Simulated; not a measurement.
**Calculated electrostatic potentials at the O nuclei for KPH₂O₄ under strain**

Cell: a measured structure from the Crystallography Open Database (COD), relaxed with PBE at fixed cell and then changed (x stretched by 3 %).

```yaml
crystal:
  lattice:
    - [0.00000, 5.26500, 3.45000]
    - [5.37660, 0.00000, 3.45000]
    - [5.37660, 5.26500, 0.00000]
  atoms:
    - { symbol: K, position: [0.48797, 0.48797, 0.51203] }
    - { symbol: K, position: [0.73797, 0.73797, 0.76203] }
    - { symbol: H, position: [0.09162, 0.64623, 0.28222] }
    - { symbol: H, position: [0.64623, 0.09162, 0.97993] }
    - { symbol: H, position: [0.96778, 0.27007, 0.15838] }
    - { symbol: H, position: [0.27007, 0.96778, 0.60377] }
    - { symbol: P, position: [0.00407, 0.00407, 0.99593] }
    - { symbol: P, position: [0.25407, 0.25407, 0.24593] }
    - { symbol: O, position: [0.94592, 0.78556, 0.28550] }
    - { symbol: O, position: [0.78556, 0.94592, 0.98302] }
    - { symbol: O, position: [0.96450, 0.26698, 0.30408] }
    - { symbol: O, position: [0.26698, 0.96450, 0.46444] }
    - { symbol: O, position: [0.96865, 0.27599, 0.96118] }
    - { symbol: O, position: [0.27599, 0.96865, 0.79418] }
    - { symbol: O, position: [0.28882, 0.45582, 0.28135] }
    - { symbol: O, position: [0.45582, 0.28882, 0.97401] }
```

Sites (sets of like atoms) are named by element and the number of their first atom in this list.

The numbers come from a DFT calculation (PBE, plane waves and PAW, scalar-relativistic, 420 eV cutoff, Γ-centred 4×4×4 k-points, Fermi–Dirac smearing 0.02 eV).

The potential at a nucleus is that of all electrons and the other nuclei. A higher potential binds the core electrons more strongly, so differences between sites of one element are the initial-state part of core-level shifts.

**Question.** Rank the O sites by the potential at the nucleus, lowest first, and give each against the lowest.
A. atom 9: 1 H at 1.07 Å, 1 P at 1.59 Å, angle 111°; also 2 K at 2.85–2.90 Å
B. atom 13: 1 P at 1.56 Å; also 1 H at 1.46 Å, 2 K at 2.78–2.85 Å

**Answer.** B (0.00 V), A (0.91 V).

The atoms aren't relaxed in the changed cell (largest force 1.2 eV/Å).

Run time: the run behind this (16 atoms in its input) took 14 s on one thread of Intel Xeon 6975P-C (Granite Rapids). Command: `dft run input.yaml --threads 1 --pin off --max-ram 2560MiB --backend cpu --events-out ev --progress --plain --runs-dir out`. The host was shared with other jobs. The program was a development build.
